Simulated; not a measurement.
# Structure search for MgCd3Te2

Level of theory: DFT PBE, scalar-relativistic, plane waves, PAW. All cells share a 420 eV cutoff and Γ-centred k meshes spaced at most about 0.3 Å⁻¹ (about 0.25 or finer for metals, 2π included). No spin polarisation.

The zero of energy is the elements' standard structures at the same level; no fitted shifts are applied.

Temperature and zero-point effects are left out. Larger cells and other orderings weren't all tried, so the list isn't exhaustive. These runs have no spin–orbit coupling, which can matter for Te. The reference form of Te is held partly by dispersion forces, which this level lacks.

Invented guesses were relaxed alike, and ends that match in structure were merged. ΔE counts from the first row. Coordination counts Te atoms around Cd and Mg (those within 1.25 times the shortest such distance or 1.15 times the sum of covalent radii, 1.27 where that leaves under three; the shortest distance is added where it exceeds 1.18 times the sum of covalent radii; a slash parts the counts of unlike sites). The ends were matched against large subsets of the Crystallography Open Database and the Materials Project, so a missing match doesn't prove that a structure is unreported.

| # | reached from | type and space group | atoms | Å³/atom | coordination | ΔE (meV/atom) | gap on mesh (eV) | in databases |
| --- | --- | --- | --- | --- | --- | --- | --- | --- |
| 1 | Ce2FeRu3 type (R-3m) | R-3m (No. 166) | 6 | 28.3 | Mg 6 from 3.3 Å, Cd 4 from 3.5 Å | 0 | 0.00 | no match |
| 2 | random cell | R-3m (No. 166) | 6 | 27.3 | Mg 2, Cd 1/6 | 62 | 0.00 | no match |
| 3 | NaSn2Pd3 type (P6mm), changed on relaxing | P6/mmm (No. 191) | 6 | 33.8 | Mg 12 from 4.8 Å, Cd 4 | 137 | 0.00 | no match |
| 4 | GdCo3B2 type (P6/mmm) | P6/mmm (No. 191) | 6 | 34.2 | Mg 6 from 4.3 Å, Cd 4 | 167 | 0.00 | no match |

The lowest: Space group R-3m (No. 166), trigonal, a = 5.436 Å, c = 19.932 Å. Around Mg lie 6 Te at 3.33 Å and 6 Cd at 3.67 Å; Cd is surrounded by 4 Cd at 2.72 Å, 4 Te at 3.50 Å and 2 Mg at 3.67 Å; Te has 3 Mg at 3.33 Å, 6 Cd at 3.50 Å and 3 Te at 3.85 Å. Its energy over the elements is −0.07 eV/atom. A negative formation energy is needed for stability but isn't enough: competing phases decide. An observed structure of this formula, if there is one, may be missing.

Space group R-3m:H (No. 166). a = 5.436 Å, b = 5.436 Å, c = 19.932 Å, α = 90.00°, β = 90.00°, γ = 120.00°
```tsv
atom	site	symmetry	x	y	z
Mg	3a	-3m	0.0000	0.0000	0.0000
Cd	9d	.2/m	0.8333	0.1667	0.1667
Te	6c	3m	0.3333	0.6667	0.2775
```

The second: Space group R-3m (No. 166), trigonal, a = 5.499 Å, c = 18.740 Å. Around Mg lie 2 Te at 3.08 Å and 6 Cd at 3.18 Å; Cd on a site of symmetry 3m has 1 Te at 3.12 Å, 4 Cd at 3.17–3.18 Å and 3 Mg at 3.18 Å; around Cd on a site of symmetry -3m lie 2 Cd at 3.17 Å and 6 Te at 3.18 Å; Te is surrounded by 1 Mg at 3.08 Å, 4 Cd at 3.12–3.18 Å and 3 Te at 3.18 Å. Counting Te atoms around Cd and Mg, the first has Mg 6 from 3.3 Å, Cd 4 from 3.5 Å and the second has Mg 2, Cd 1/6. Cells relaxed within their symmetry can be saddle points. Some candidate types were left out of the draw beforehand, so a known form may be missing.
